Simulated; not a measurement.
A relaxation computed with an electronic-structure code, from input to last step.

```yaml
crystal:
  lattice:
    - [-7.12340685, 4.7489379, 2.37446895]
    - [7.12340685, 4.7489379, -2.37446895]
    - [-2.37446895, -4.7489379, -7.12340685]
  atoms:
    - { symbol: Mg, position: [0.1011052304, 0.7006313787, 0.795692578] }
    - { symbol: Mg, position: [0.147057899, 0.0475347841, 0.703959262] }
    - { symbol: Mg, position: [0.750438106, 0.2512216668, 0.4986202107] }
    - { symbol: Mg, position: [0.5042111881, 0.4997301377, 0.9993353297] }
    - { symbol: Mg, position: [0.899256477, 0.3019902283, 0.2025897559] }
    - { symbol: Ca, position: [0.2504580766, 0.7508378474, 0.5018977655] }
    - { symbol: Ca, position: [0.5924363438, 0.194370247, 0.7964217399] }
    - { symbol: Ca, position: [0.2998005033, 0.0970873345, 0.3979214637] }
    - { symbol: Ca, position: [0.4050965671, 0.8053298631, 0.1999120686] }
    - { symbol: Ca, position: [0.9969521416, 0.9971107712, 0.9970028882] }
    - { symbol: Sc, position: [0.5493612067, 0.8494881854, 0.9015705921] }
    - { symbol: Sc, position: [0.1965902157, 0.3954577114, 0.5971526326] }
    - { symbol: Sc, position: [0.6979537388, 0.9019948524, 0.5978278212] }
    - { symbol: Sc, position: [0.7986787152, 0.5991100114, 0.3970021312] }
    - { symbol: Sc, position: [0.9546974672, 0.648491414, 0.1007303787] }
    - { symbol: Ti, position: [0.0539361741, 0.35109552, 0.902868209] }
    - { symbol: Ti, position: [0.6526437427, 0.5563118153, 0.701941739] }
    - { symbol: Ti, position: [0.3511301445, 0.4541003554, 0.3034953805] }
    - { symbol: Ti, position: [0.852595296, 0.9523056272, 0.3020564267] }
    - { symbol: Ti, position: [0.4477699841, 0.1484659374, 0.0932104824] }
  symmetry: { detect: false }
basis:
  ecutwfc: 420
kpoints:
  mp_grid: { grid: [2, 2, 2], shift: [0.5, 0.5, 0.5] }
hamiltonian:
  xc: pbe
scf:
  occupations: { method: gaussian, width: 0.1 }
  lower_state_search: "off"
output:
  forces: true
  stress: true
  eigenvalues: true
relax:
  adjacent_minimum: "off"
  f_tol: 0.04
  max_steps: 50
  cell: { stress_tol: 0.3 }
```

```bash
dft run input.yaml --threads 4 --pin off --max-ram 9216MiB --backend cpu --events-out ev --progress --plain --runs-dir out
```

These are results of DFT PBE, scalar-relativistic, plane waves, PAW, not measurements.

Of 9 frames 9 are shown, positions in Å and forces in eV/Å; the SCF threshold varies from step to step. Steps run on the plane waves of an earlier cell, with a Pulay correction in the pressure. The basis is chosen afresh for the last frame, the zero of the energies, and can be on the way; energy and pressure step there, also at an unchanged geometry.

```xyz
20
Lattice="-7.1234 4.7489 2.3745 7.1234 4.7489 -2.3745 -2.3745 -4.7489 -7.1234" Properties=species:S:1:pos:R:3:forces:R:3 pbc="T T T" step=1 free_energy_over_end_meV_per_atom=100.84 pressure_GPa=-2.80
Mg    2.3813    0.0287   -7.0916   -0.1250   -0.3360   -0.1250
Mg   -2.3805   -2.4190   -4.7783    0.5390   -0.0840   -0.1020
Mg   -4.7401    2.3889   -2.3665   -0.1730    0.4390   -0.0600
Mg   -2.4048    0.0219   -7.1080    0.0890   -0.0950   -0.1600
Mg   -4.7356    4.7426   -0.0249   -0.0940   -0.1320    0.0930
Ca    2.3727    2.3716   -4.7634   -0.2880   -0.7790    0.1710
Ca   -4.7267   -0.0457   -4.7280   -0.1990    0.5860   -0.7760
Ca   -2.3889   -0.0049   -2.3532    0.8790    0.6090   -0.3000
Ca    2.3763    4.7989   -2.3744   -0.4260    0.1600    0.7120
Ca   -2.3662    4.7350   -7.1024    0.1430    0.2450   -0.0900
Sc   -0.0028    2.3615   -7.1349   -0.4250   -0.1860    0.0500
Sc   -0.0013   -0.0242   -4.7260   -0.3830   -0.0910   -0.0480
Sc    0.0339    4.7590   -4.7431   -0.9390    0.1430    0.4170
Sc   -2.3643    4.7527   -2.3541    0.8580   -0.6030   -0.0800
Sc   -2.4204    7.1351    0.0095    0.4980   -0.5980    0.4510
Ti   -0.0270   -2.3642   -7.1371   -0.0030    0.1830    0.0010
Ti   -2.3529    2.4078   -4.7715    0.9310    0.1740    0.4190
Ti    0.0129    2.3827   -2.4064   -0.8230    0.2620    0.0820
Ti   -0.0069    7.1369   -2.3884   -0.3210   -0.3530   -0.1720
Ti   -2.3534    2.3888    0.0467    0.2600    0.4560   -0.4830
20
Lattice="-6.9569 4.6765 2.3125 6.9545 4.6713 -2.3093 -2.3341 -4.6757 -6.9845" Properties=species:S:1:pos:R:3:forces:R:3 pbc="T T T" step=2 free_energy_over_end_meV_per_atom=27.67 pressure_GPa=-0.56
Mg    2.3093   -0.0364   -6.9760   -0.0030   -0.2290   -0.0290
Mg   -2.2697   -2.3904   -4.7021    0.1150    0.0310    0.0510
Mg   -4.6758    2.4263   -2.3421   -0.0870    0.2500    0.0060
Mg   -2.3358    0.0021   -6.9799    0.0430   -0.1770   -0.0280
Mg   -4.6691    4.6406   -0.0238   -0.0440   -0.1880    0.0340
Ca    2.2652    2.1968   -4.6263    0.0840   -0.0180    0.0550
Ca   -4.6647    0.0587   -4.7545   -0.1080   -0.0920    0.1690
Ca   -2.2128    0.0957   -2.3518   -0.1930   -0.0290    0.1120
Ca    2.2508    4.7437   -2.2134    0.0640   -0.1110   -0.0450
Ca   -2.3036    4.7056   -6.9826   -0.0050    0.0650   -0.0230
Sc   -0.0890    2.2975   -6.9814   -0.1890    0.0170    0.1690
Sc   -0.0818   -0.0505   -4.6419   -0.1880   -0.0890   -0.2180
Sc   -0.1212    4.7133   -4.5817   -0.0950   -0.0450    0.0110
Sc   -2.1757    4.5691   -2.3159    0.2020   -0.1450    0.1720
Sc   -2.2588    6.9158    0.0783    0.2240    0.0040   -0.1870
Ti   -0.0500   -2.2964   -7.0039    0.1020    0.1890    0.0640
Ti   -2.1334    2.4034   -4.6077    0.4700    0.0840    0.2040
Ti   -0.1137    2.3893   -2.3334   -0.3530    0.2560    0.0420
Ti   -0.0814    6.9613   -2.3626   -0.1910   -0.1150   -0.0640
Ti   -2.2646    2.4369   -0.0325    0.1530    0.3420   -0.4940
20
Lattice="-6.8723 4.6819 2.2680 6.8618 4.6720 -2.2800 -2.3168 -4.6653 -6.9153" Properties=species:S:1:pos:R:3:forces:R:3 pbc="T T T" step=3 free_energy_over_end_meV_per_atom=15.24 pressure_GPa=0.70
Mg    2.2850   -0.0809   -6.9272    0.0130   -0.0890    0.0470
Mg   -2.2353   -2.3871   -4.6463   -0.0690    0.0110    0.0340
Mg   -4.6624    2.5207   -2.3355   -0.0040    0.0360    0.0080
Mg   -2.2950   -0.0402   -6.9194    0.0130   -0.0750   -0.0110
Mg   -4.6498    4.6026   -0.0227    0.0450   -0.1000   -0.0170
Ca    2.2275    2.1564   -4.5525    0.0060   -0.1000    0.0640
Ca   -4.6415    0.0626   -4.6905   -0.0410   -0.0660    0.1030
Ca   -2.2436    0.1027   -2.3114   -0.0770   -0.0500    0.0350
Ca    2.2385    4.7358   -2.2057    0.0540    0.0370   -0.0590
Ca   -2.2964    4.7584   -6.9410   -0.0270    0.0500   -0.0220
Sc   -0.1541    2.2945   -6.8872   -0.0990    0.0140    0.0360
Sc   -0.1607   -0.0628   -4.6382   -0.0130   -0.0250   -0.0480
Sc   -0.1524    4.7251   -4.5408    0.1760    0.0320   -0.0530
Sc   -2.1081    4.5609   -2.2686   -0.1780    0.2960   -0.0350
Sc   -2.1467    6.8780    0.0415    0.1560   -0.0190   -0.0080
Ti   -0.0214   -2.2377   -6.9299    0.0710    0.0860    0.0260
Ti   -1.9855    2.4334   -4.4989   -0.2310   -0.0570   -0.1060
Ti   -0.2130    2.4553   -2.3041    0.3320   -0.0880    0.0800
Ti   -0.1502    6.9292   -2.3708   -0.0660    0.0920   -0.0100
Ti   -2.2073    2.5543   -0.1849   -0.0600    0.0150   -0.0650
20
Lattice="-6.7815 4.7348 2.3297 6.7679 4.7373 -2.3754 -2.2371 -4.6983 -6.9918" Properties=species:S:1:pos:R:3:forces:R:3 pbc="T T T" step=4 free_energy_over_end_meV_per_atom=8.62 pressure_GPa=0.22
Mg    2.3058   -0.1072   -6.9846    0.0610    0.0580   -0.0450
Mg   -2.1975   -2.4109   -4.6747    0.0010    0.0440    0.0120
Mg   -4.6280    2.5263   -2.3797    0.1070    0.0870   -0.0280
Mg   -2.1980   -0.1073   -7.0363   -0.0060    0.0040   -0.0240
Mg   -4.5856    4.5451   -0.0576   -0.0380    0.0520    0.0590
Ca    2.2336    2.1611   -4.5786    0.0430    0.0010    0.0700
Ca   -4.5967    0.0162   -4.7485    0.0040   -0.0090   -0.0270
Ca   -2.2281    0.0901   -2.3343    0.0440    0.0470    0.0260
Ca    2.2795    4.8776   -2.2729    0.0230    0.0590    0.0760
Ca   -2.2023    4.9461   -7.0482   -0.0380   -0.0020   -0.0450
Sc   -0.2741    2.3297   -6.9028   -0.1130   -0.0170   -0.0890
Sc   -0.1867   -0.0341   -4.6950    0.0230   -0.1310   -0.1370
Sc   -0.0857    4.7721   -4.6127    0.0240    0.0640   -0.0150
Sc   -2.0465    4.6973   -2.3511    0.0130    0.0020    0.0940
Sc   -1.9503    6.9554    0.0630    0.0820   -0.0120    0.0340
Ti    0.0901   -2.1436   -7.0668   -0.0590   -0.1420    0.0290
Ti   -2.0035    2.4892   -4.5196   -0.0470    0.0470    0.1570
Ti   -0.1327    2.5079   -2.3656   -0.0440   -0.0190    0.0200
Ti   -0.1601    7.0699   -2.4473   -0.0380    0.0580   -0.0880
Ti   -2.1607    2.6582   -0.3160   -0.0430   -0.1910   -0.0770
20
Lattice="-6.6934 4.8046 2.3554 6.6666 4.8022 -2.4309 -2.1827 -4.7401 -7.0499" Properties=species:S:1:pos:R:3:forces:R:3 pbc="T T T" step=5 free_energy_over_end_meV_per_atom=3.82 pressure_GPa=-0.13
Mg    2.3236   -0.0830   -7.0359   -0.0060    0.0710   -0.0380
Mg   -2.1647   -2.4250   -4.7023   -0.0020   -0.0100   -0.0250
Mg   -4.5292    2.5915   -2.4394   -0.0190    0.0200   -0.0460
Mg   -2.1494   -0.1637   -7.1346   -0.0280   -0.0600   -0.0020
Mg   -4.5538    4.5721   -0.0783   -0.0410    0.0810    0.0290
Ca    2.2206    2.1905   -4.5759    0.0290    0.0580    0.0120
Ca   -4.5505   -0.0238   -4.8133    0.0430    0.0130   -0.1140
Ca   -2.1970    0.0857   -2.3657    0.0660    0.0300   -0.0250
Ca    2.2851    5.0023   -2.2945   -0.0370    0.0290    0.1510
Ca   -2.1675    5.1004   -7.1373   -0.0150   -0.0470   -0.0210
Sc   -0.4149    2.3760   -6.9336   -0.0730    0.0410   -0.1180
Sc   -0.2002   -0.0420   -4.8060    0.0480   -0.1010   -0.0140
Sc   -0.0515    4.8596   -4.6639   -0.1120    0.0490    0.0150
Sc   -1.9914    4.8252   -2.3590    0.0990   -0.1180    0.0310
Sc   -1.7941    7.0510    0.0878    0.0360    0.0790    0.0270
Ti    0.1323   -2.1579   -7.1694   -0.0190   -0.0740   -0.0180
Ti   -2.0168    2.5728   -4.4789    0.0340    0.0330    0.2430
Ti   -0.1085    2.5542   -2.3998   -0.1470    0.0070   -0.0370
Ti   -0.1865    7.2347   -2.5528    0.0890   -0.0590    0.0010
Ti   -2.1540    2.6759   -0.4291    0.0580   -0.0430   -0.0520
20
Lattice="-6.4871 4.9304 2.3510 6.4282 4.8946 -2.4563 -2.1016 -4.8188 -7.0938" Properties=species:S:1:pos:R:3:forces:R:3 pbc="T T T" step=6 free_energy_over_end_meV_per_atom=1.26 pressure_GPa=0.12
Mg    2.2954   -0.0635   -7.0349    0.0410   -0.0420    0.0190
Mg   -2.0542   -2.4547   -4.7822   -0.0640    0.0060    0.0240
Mg   -4.4563    2.6031   -2.5055   -0.0160    0.0010   -0.0110
Mg   -2.0993   -0.1900   -7.1658    0.0010    0.0350   -0.0480
Mg   -4.4675    4.7656   -0.1710    0.0080   -0.0200    0.0120
Ca    2.1617    2.3273   -4.6387    0.0240   -0.0160   -0.0140
Ca   -4.4336   -0.0244   -4.9351    0.0270    0.0470    0.0050
Ca   -2.0877    0.0828   -2.4373   -0.0030   -0.0380    0.0210
Ca    2.2194    5.1507   -2.2366   -0.0040   -0.0040   -0.0400
Ca   -2.1434    5.2648   -7.2333    0.0080   -0.0400    0.0520
Sc   -0.5300    2.4890   -6.9824    0.0270   -0.0940    0.1050
Sc   -0.1301   -0.0872   -4.9139   -0.0360    0.1110    0.0330
Sc   -0.1056    4.9818   -4.6720    0.0330   -0.0130   -0.0490
Sc   -1.9305    4.9406   -2.3267   -0.0370    0.0700    0.0660
Sc   -1.7284    7.2626    0.1251    0.0090   -0.0520   -0.0110
Ti    0.1165   -2.2069   -7.3376   -0.0130   -0.0010    0.0780
Ti   -1.9576    2.6518   -4.3239   -0.0320   -0.0550   -0.1000
Ti   -0.0608    2.6392   -2.3906   -0.0520    0.0240   -0.0670
Ti   -0.2014    7.3781   -2.5652    0.0590    0.0850   -0.0760
Ti   -2.1213    2.7117   -0.5498    0.0200   -0.0040    0.0020
20
Lattice="-6.4821 4.9152 2.3842 6.4306 4.8660 -2.4404 -2.1101 -4.8356 -7.1600" Properties=species:S:1:pos:R:3:forces:R:3 pbc="T T T" step=7 free_energy_over_end_meV_per_atom=0.17 pressure_GPa=-0.03
Mg    2.2647   -0.1054   -7.0668    0.0130    0.0080   -0.0080
Mg   -2.0936   -2.4752   -4.7974    0.0080   -0.0260   -0.0230
Mg   -4.4222    2.6083   -2.4921   -0.0190    0.0220    0.0220
Mg   -2.0954   -0.2363   -7.2402   -0.0120    0.0220    0.0160
Mg   -4.4558    4.7651   -0.1128    0.0060   -0.0240   -0.0270
Ca    2.1457    2.2824   -4.6556    0.0000    0.0010   -0.0150
Ca   -4.3974   -0.0199   -4.9548   -0.0040   -0.0110   -0.0120
Ca   -2.0977    0.0734   -2.4275    0.0130    0.0110    0.0210
Ca    2.2152    5.0721   -2.2383   -0.0060    0.0030   -0.0180
Ca   -2.1490    5.1782   -7.2117   -0.0040    0.0200   -0.0100
Sc   -0.4831    2.4084   -7.0275   -0.0030    0.0070   -0.0310
Sc   -0.1786   -0.0780   -4.9207    0.0060   -0.0100    0.0280
Sc   -0.0897    4.9505   -4.7039    0.0030    0.0100    0.0130
Sc   -1.9324    4.9136   -2.3329    0.0200   -0.0010   -0.0330
Sc   -1.7141    7.2023    0.1191    0.0020    0.0060    0.0340
Ti    0.1095   -2.2528   -7.2988    0.0130   -0.0050   -0.0180
Ti   -1.9718    2.6172   -4.4315   -0.0310    0.0440    0.0080
Ti   -0.1103    2.6097   -2.4183    0.0090   -0.0490    0.0360
Ti   -0.1511    7.3584   -2.5909   -0.0030   -0.0140    0.0250
Ti   -2.1233    2.7054   -0.4862   -0.0120   -0.0130   -0.0090
20
Lattice="-6.4175 4.9167 2.3824 6.3720 4.8969 -2.4794 -2.0875 -4.8227 -7.1804" Properties=species:S:1:pos:R:3:forces:R:3 pbc="T T T" step=8 free_energy_over_end_meV_per_atom=-0.10 pressure_GPa=-0.01
Mg    2.2590   -0.0699   -7.1133    0.0030    0.0040    0.0020
Mg   -2.0577   -2.4658   -4.8361    0.0100    0.0060   -0.0030
Mg   -4.4047    2.6329   -2.5108    0.0010   -0.0080    0.0120
Mg   -2.0731   -0.2068   -7.2657    0.0010    0.0090    0.0090
Mg   -4.4059    4.7817   -0.1558   -0.0040    0.0040   -0.0040
Ca    2.1607    2.3121   -4.7168    0.0120    0.0130    0.0060
Ca   -4.3617   -0.0114   -4.9881    0.0090    0.0090    0.0040
Ca   -2.0900    0.1056   -2.4356   -0.0130   -0.0280   -0.0140
Ca    2.1863    5.1047   -2.2731    0.0170   -0.0040    0.0060
Ca   -2.1054    5.2255   -7.2890   -0.0200   -0.0100    0.0060
Sc   -0.4750    2.4389   -7.0701    0.0010   -0.0090   -0.0060
Sc   -0.1807   -0.0366   -4.9311   -0.0270    0.0040   -0.0140
Sc   -0.0805    4.9604   -4.7368   -0.0080    0.0160   -0.0100
Sc   -1.8913    4.9184   -2.3599   -0.0160    0.0260    0.0020
Sc   -1.7033    7.2264    0.1113    0.0000   -0.0060   -0.0060
Ti    0.1213   -2.2117   -7.3526    0.0080   -0.0130    0.0230
Ti   -1.9636    2.6461   -4.4552   -0.0030   -0.0150    0.0060
Ti   -0.0797    2.6032   -2.4349   -0.0220   -0.0200   -0.0200
Ti   -0.1703    7.3969   -2.6172    0.0300    0.0050   -0.0120
Ti   -2.1038    2.7094   -0.5104    0.0200    0.0170    0.0150
20
Lattice="-6.4175 4.9167 2.3824 6.3720 4.8969 -2.4794 -2.0875 -4.8227 -7.1804" Properties=species:S:1:pos:R:3:forces:R:3 pbc="T T T" step=9 free_energy_over_end_meV_per_atom=0.00 pressure_GPa=-0.01
Mg    2.2590   -0.0699   -7.1133    0.0030    0.0040    0.0020
Mg   -2.0577   -2.4658   -4.8361    0.0100    0.0060   -0.0030
Mg   -4.4047    2.6329   -2.5108    0.0010   -0.0080    0.0120
Mg   -2.0731   -0.2068   -7.2657    0.0010    0.0090    0.0090
Mg   -4.4059    4.7817   -0.1558   -0.0040    0.0040   -0.0040
Ca    2.1607    2.3121   -4.7168    0.0120    0.0130    0.0060
Ca   -4.3617   -0.0114   -4.9881    0.0090    0.0080    0.0040
Ca   -2.0900    0.1056   -2.4356   -0.0130   -0.0280   -0.0140
Ca    2.1863    5.1047   -2.2731    0.0170   -0.0040    0.0060
Ca   -2.1054    5.2255   -7.2890   -0.0200   -0.0100    0.0060
Sc   -0.4750    2.4389   -7.0701    0.0010   -0.0090   -0.0060
Sc   -0.1807   -0.0366   -4.9311   -0.0270    0.0040   -0.0140
Sc   -0.0805    4.9604   -4.7368   -0.0080    0.0160   -0.0100
Sc   -1.8913    4.9184   -2.3599   -0.0160    0.0260    0.0020
Sc   -1.7033    7.2264    0.1113    0.0000   -0.0060   -0.0060
Ti    0.1213   -2.2117   -7.3526    0.0080   -0.0130    0.0230
Ti   -1.9636    2.6461   -4.4552   -0.0030   -0.0150    0.0050
Ti   -0.0797    2.6032   -2.4349   -0.0220   -0.0200   -0.0200
Ti   -0.1703    7.3969   -2.6172    0.0300    0.0050   -0.0120
Ti   -2.1038    2.7094   -0.5104    0.0200    0.0170    0.0150
```

The run took 79 s on 4 threads of Intel(R) Xeon(R) Platinum 8488C (Sapphire Rapids), with other jobs on the host, peak memory 1.7 GiB.

The k mesh is coarse.